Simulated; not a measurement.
Write an input for a single-point calculation of ThN with PBE (scalar-relativistic), a cutoff of 420 eV (density cutoff 4 times that), a Γ-centred 12×12×12 mesh and Gaussian smearing of 0.05 eV, without spin polarisation. Forces, stress and eigenvalues are wanted. The structure:
```
Th N
1.0
     0.0000000000    2.6419149330    2.6419149330
     2.6419149330    0.0000000000    2.6419149330
     2.6419149330    2.6419149330    0.0000000000
Th N
1 1
Direct
  0.5000000000 0.5000000000 0.5000000000
  0.0000000000 0.0000000000 0.0000000000
```

```yaml
crystal:
  lattice:
    - [0.0, 2.641914933, 2.641914933]
    - [2.641914933, 0.0, 2.641914933]
    - [2.641914933, 2.641914933, 0.0]
  atoms:
    - { symbol: Th, position: [0.5, 0.5, 0.5] }
    - { symbol: "N", position: [0.0, 0.0, 0.0] }
basis:
  ecutwfc: 420
  ecutrho_ratio: 4
kpoints:
  mp_grid: { grid: [12, 12, 12] }
hamiltonian:
  xc: pbe
scf:
  occupations: { method: gaussian, width: 0.05 }
output:
  forces: true
  stress: true
  eigenvalues: true
```

Run as written, it has 17 valence electrons, 725 plane waves at Γ, 48 symmetry operations and 72 irreducible k-points; it took 6 SCF iterations in all. It took about 3 core-seconds on a shared host.

The start was a prototype's sites filled with these elements; the Crystallography Open Database holds the compound in this structure.
